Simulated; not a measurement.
# LaS: the cost of one run

Method: DFT PBE, scalar-relativistic, plane waves, PAW.

11 further runs of the same task are left out: 11 set aside as unsound or not needed.

### 1 Starting point

It takes space group Fm-3m (No. 225, cubic). The conventional cell has a = 5.883 Å, b = 5.883 Å, c = 5.883 Å, α = 90.00°, β = 90.00°, γ = 90.00°. Around La (site symmetry m-3m) lie 6 S at 2.94 Å. S (site symmetry m-3m) is surrounded by 6 La at 2.94 Å.

As a file:

```
La S
1.0
     0.00000    2.94136    2.94136
     2.94136    0.00000    2.94136
     2.94136    2.94136    0.00000
La S
1 1
Cartesian
  2.9414 2.9414 2.9414
  0.0000 0.0000 0.0000
```

This cell was relaxed beforehand with the same method: volume 25.45 Å³/atom, gap on the mesh none (metal).

### 2 The scan

The energy is mapped over a normal mode and a strain (zone-centre modes of the cell shown) (x along [1 0 0], y along [0 1 0], z along [0 0 1] of the conventional cell).

- amplitude of mode 4 (252 cm⁻¹), largest displacement in the unstrained cell: 11 values from −0.181 to 0.181 Å
- strain +e along z and -e/2 along x and y: 7 values from −7.00 to 7.00 %

Nothing else is relaxed (the pattern is fixed in fractional coordinates). Energies count from the relaxed high-symmetry cell. Points are written as (first, second).

The modes come from a phonon run on the reference cell, made beforehand.

The patterns, per unit of each coordinate (Å):

```
atom      x1     y1     z1
 La1  -0.231  0.000  0.000
  S2   1.000  0.000  0.000
```

### 3 The run at (−0.181 Å, −7.00 %)

input.yaml reads:

```yaml
crystal:
  lattice:
    - [0.0, 3.0443061722, 2.7354635171]
    - [3.0443061722, 0.0, 2.7354635171]
    - [3.0443061722, 3.0443061722, 0.0]
  atoms:
    - { symbol: La, position: [0.492898587, 0.507101413, 0.507101413] }
    - { symbol: S, position: [0.0307680945, -0.0307680945, -0.0307680945] }
basis:
  ecutwfc: 420
kpoints:
  mp_grid: { grid: [14, 14, 14] }
hamiltonian:
  xc: pbe
scf:
  occupations: { method: gaussian, width: 0.15 }
output:
  forces: true
  stress: true
  eigenvalues: true
```

Launch:

```console
> dft run input.yaml --threads 2 --pin off --max-ram 5120MiB --backend cpu --events-out ev --progress --plain --runs-dir out
```

What time and memory should one allow on 2 threads of Arm Neoverse N1, shared host?

About 22 s, with a peak of 0.61 GiB.
